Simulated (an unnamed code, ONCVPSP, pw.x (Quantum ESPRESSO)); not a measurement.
pw.x on bcc Mo: one setting changed

Potential: optimised norm-conserving Vanderbilt (ONCV), ONCVPSP 4.0.1, LDA (Perdew-Wang 92); core [Ar] 3d10, reference 4s2 4p6 4d6; waves: 4s: rc 1.85 bohr, ncon 4, nbas 9, qcut 5.2 1/bohr, 2 projectors, debl 3.9 Ha; 4p: rc 1.85 bohr, ncon 4, nbas 8, qcut 8.1 1/bohr, 2 projectors, debl 2.6 Ha; 4d: rc 2.15 bohr, ncon 4, nbas 8, qcut 6.5 1/bohr, 2 projectors, debl 3.4 Ha; local part: polynomial inside 1.70 bohr (lpopt 5, dvloc0 3 Ha); core correction: Teter function, fcfact 5, rcfact 1.4.

The reference run (k-mesh 15³, cutoffs 50/200 Ry, Fermi–Dirac 0.01 Ry, mixing_beta 0.4, conv_thr 1e-9, no spin) gives 2.27 GPa at 15.067 Å³/atom, where all-electron LAPW gives 0.24 GPa. This run, with its own iteration cap, changes degauss to 0, a wrong or extreme entry chosen on purpose.

```
&control
  calculation='scf', prefix='x', pseudo_dir='./', outdir='./tmp', tstress=.true., disk_io='none'
/
&system
  ibrav=0, nat=1, ntyp=1, ecutwfc=50, ecutrho=200, nbnd=15,
  occupations='smearing', smearing='fd', degauss=0
/
&electrons
  conv_thr=1e-09, mixing_beta=0.4, electron_maxstep=70
/
ATOMIC_SPECIES
Mo 1.0 Mo.UPF
CELL_PARAMETERS angstrom
  -1.55592598 1.55592598 1.55592598
  1.55592598 -1.55592598 1.55592598
  1.55592598 1.55592598 -1.55592598
ATOMIC_POSITIONS crystal
Mo 0.0000 0.0000 0.0000
K_POINTS automatic
15 15 15 0 0 0
```

```bash
pw.x < Mo.scf.in > Mo.scf.out
```

Problem. How does the run end?

Solution. It stops with "set_occupations: smearing requires a value for gaussian broadening (degauss)".

```
Error in routine  set_occupations (1):
      smearing requires a value for gaussian broadening (degauss)
```

The run took about 0.5 s on one core of a shared host (Intel(R) Xeon(R) Platinum 8259CL CPU @ 2.50GHz, 96 threads, 755 GiB, load 39).

Quantum ESPRESSO was version 7.5.
